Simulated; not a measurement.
AgRhO2 in the 3R delafossite structure, relaxed with r2SCAN. The symmetry is R-3m (No. 166, trigonal); a = 3.074 Å, c = 18.686 Å in the conventional setting, 12.75 Å³ an atom. Ag is surrounded by 2 O at 2.10 Å; Rh is surrounded by 6 O at 2.04 Å; O is surrounded by 3 Rh at 2.04 Å and 1 Ag at 2.10 Å.

The axes x, y and z are those of this cell:
```xyz
4
Lattice="1.5372 0.8875 6.2287 -1.5372 0.8875 6.2287 0.0000 -1.7750 6.2287" Properties=species:S:1:pos:R:3 pbc="T T T"
Ag    0.0000    0.0000    0.0000
Rh    0.0000    0.0000    9.3431
O     0.0000    0.0000    2.1037
O     0.0000    0.0000   16.5825
```

Unstrained: With PBE the valence top lies at k = (-0.010, 0.354, -0.370) and the conduction bottom at k = (0.096, 0.414, 0.414), 0.469 eV higher; the smallest vertical gap, at k = (0.100, 0.400, 0.400), is 0.713 eV. r2SCAN gives an indirect gap of 0.859 eV, from k = (-0.010, 0.354, -0.370) to k = (0.096, 0.414, 0.414); the least direct gap is 1.113 eV at k = (0.100, 0.400, 0.400). With HSE06 the valence top lies at k = (-0.010, 0.354, -0.370) and the conduction bottom at k = (0.096, 0.414, 0.414), 2.111 eV higher; the smallest vertical gap, at k = (0.100, 0.400, 0.400), is 2.456 eV. Meshes: PBE 10×10×10, r2SCAN 10×10×10, HSE06 6×6×6. Strains are changes of length per length. After each strain the atoms were relaxed again with r2SCAN in this cell and within any symmetry left, so distortions that break it or need a larger cell weren't tested; points keep the names that they have in the unstrained zone. All values are calculated for a non-magnetic cell, which may be hypothetical.

Q: Apply epitaxial +1.0 % in the xy plane, free normal strain -0.72 %. How far does the gap move, against the unstrained cell?

A: PBE: the gap goes from 0.469 to 0.490 eV (+0.021 eV); the edges go from (-0.010, 0.354, -0.370) → (0.096, 0.414, 0.414) to (0, 0.365, -0.365) → (0.091, 0.411, 0.411). r2SCAN: the gap goes from 0.859 to 0.881 eV (+0.022 eV); the edges go from (-0.010, 0.354, -0.370) → (0.096, 0.414, 0.414) to (0, 0.365, -0.365) → (0.091, 0.411, 0.411). HSE06: the gap goes from 2.111 to 2.146 eV (+0.035 eV); the edges go from (-0.010, 0.354, -0.370) → (0.096, 0.414, 0.414) to (0, 0.365, -0.365) → (0.091, 0.411, 0.411). The r2SCAN energy rises by 1.9 meV an atom.

Q: Apply uniaxial +1.5 % along x, other directions held. How far does the gap move, against the unstrained cell?

A: PBE: the gap goes from 0.469 to 0.455 eV (-0.014 eV); the edges go from (-0.010, 0.354, -0.370) → (0.096, 0.414, 0.414) to (0.370, -0.370, 0) → (0.094, 0.417, 0.411). r2SCAN: the gap goes from 0.859 to 0.844 eV (-0.015 eV); the edges go from (-0.010, 0.354, -0.370) → (0.096, 0.414, 0.414) to (0.370, -0.370, 0) → (0.094, 0.417, 0.411). HSE06: the gap goes from 2.111 to 2.102 eV (-0.009 eV); the edges go from (-0.010, 0.354, -0.370) → (0.096, 0.414, 0.414) to (0.370, -0.370, 0) → (0.094, 0.417, 0.411). The r2SCAN energy rises by 2.1 meV an atom.

Q: Estimate what epitaxial +0.5 % in the xy plane, free normal strain -0.36 % does to the gap.

A: PBE: the gap goes from 0.469 to 0.480 eV (+0.011 eV); the edges go from (-0.010, 0.354, -0.370) → (0.096, 0.414, 0.414) to (0, 0.365, -0.365) → (0.091, 0.411, 0.411). r2SCAN: the gap goes from 0.859 to 0.871 eV (+0.012 eV); the edges go from (-0.010, 0.354, -0.370) → (0.096, 0.414, 0.414) to (0, 0.365, -0.365) → (0.091, 0.411, 0.411). HSE06: the gap goes from 2.111 to 2.130 eV (+0.019 eV); the edges go from (-0.010, 0.354, -0.370) → (0.096, 0.414, 0.414) to (0, 0.365, -0.365) → (0.091, 0.411, 0.411). The r2SCAN energy rises by 0.5 meV an atom.

Q: Apply uniaxial +1.0 % along z, other directions held. How far does the gap move, against the unstrained cell?

A: PBE: the gap goes from 0.469 to 0.433 eV (-0.036 eV); the edges go from (-0.010, 0.354, -0.370) → (0.096, 0.414, 0.414) to (-0.010, 0.354, -0.370) → (0.099, 0.414, 0.414). r2SCAN: the gap goes from 0.859 to 0.821 eV (-0.038 eV); the edges go from (-0.010, 0.354, -0.370) → (0.096, 0.414, 0.414) to (-0.010, 0.354, -0.370) → (0.099, 0.414, 0.414). HSE06: the gap goes from 2.111 to 2.066 eV (-0.045 eV); the edges go from (-0.010, 0.354, -0.370) → (0.096, 0.414, 0.414) to (-0.010, 0.354, -0.370) → (0.099, 0.414, 0.414). The r2SCAN energy rises by 1.3 meV an atom.

Spin-orbit coupling is left out.

Where an edge lies off the special points, it is a point of the mesh or the k point where a search put PBE's edge or least direct gap, reused for the other functionals, whose own edges may lie a little apart.

Coordinates of k points refer to the reciprocal vectors of the primitive cell of the runs.

Wall-clock times with 4 atoms in the input: PBE single point (5 runs), 3.3 to 8.4 s each; r2SCAN single point (5 runs), 7.1 to 15 s each; HSE06 single point (5 runs), 1.8 to 2.6 min each. They ran on 4 threads of Arm Neoverse V1. Launch command: `dft run input.yaml --threads 4 --pin off --max-ram 4608MiB --backend cpu --events-out ev --progress --plain --runs-dir out`. The times give a sense of scale, and aren't a controlled comparison. The hosts were shared, and the program was a development build.
